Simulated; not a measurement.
This guess for Al5As is about to be relaxed.

Space group Amm2 (No. 38). a = 5.149 Å, b = 3.169 Å, c = 16.585 Å, α = 90.00°, β = 90.00°, γ = 90.00°
| atom | site | symmetry | x | y | z |
| --- | --- | --- | --- | --- | --- |
| Al | 2a | mm2 | 0.0000 | 0.0000 | 0.0021 |
| Al | 2a | mm2 | 0.0000 | 0.5000 | 0.1643 |
| Al | 2a | mm2 | 0.0000 | 0.0000 | 0.3343 |
| Al | 2b | mm2 | 0.5000 | 0.5000 | 0.0533 |
| Al | 2b | mm2 | 0.5000 | 0.5000 | 0.3922 |
| As | 2b | mm2 | 0.5000 | 0.0000 | 0.2205 |

These are results of an electronic-structure code, DFT PBE, scalar-relativistic, plane waves, PAW, not measurements. Cutoff 420 eV, Gaussian smearing, Γ-centred meshes. Cell and atoms relax first on a coarse mesh, the cell is then made exact in the group found at 0.06 to 0.08 Å, and last on a converged mesh; the steps can't lower the symmetry of their start. No spin polarisation.

A guess keeps its type if space group and coordination stay and the shape of the cell changes little (axis ratios within about 15 %, angles within 6°); the volume may change.

Problem. Does it keep its structure type, or change into something else?

Solution. It keeps its type. The symmetry stays Amm2 (No. 38). The volume per atom shrinks by 24.0 %, from 22.6 to 17.1 Å³. The shortest distance goes from 3.11 Å (Al–Al) to 2.84 Å (Al–As). Counting neighbours within 15 % of an atom's shortest distance, the start has Al 12, As 12 and the end Al 12, As 12.

The zero of energy is the elements' standard structures at the same level; no fitted shifts are applied.

Problem. At what energy does it end?

Solution. +0.08 eV/atom. The separate elements lie lower, so it is unstable against them.

The last run used an 8×10×10 mesh (in the run's order of axes) for its 6-atom cell and Gaussian smearing of 0.10 eV. The reference form of As is held partly by dispersion forces, which this level lacks. Symmetry constrained the relaxation, so the result can be a saddle point. Another cell of the same search, in Pmm2, lies 108 meV/atom lower, so this cell isn't the stable form at this level.

Run times: 4 of the runs behind this (PBE cell relaxation; inputs of 6 to 12 atoms) needed 1.8 to 16 min of wall time each, on one thread of Intel Xeon at 2.5 GHz (Skylake/Cascade Lake). Launch command: `dft run input.yaml --threads 1 --pin off --max-ram 2560MiB --backend cpu --events-out ev --progress --plain --runs-dir out`. The hosts were shared, so the times are rough. The program was a development build.
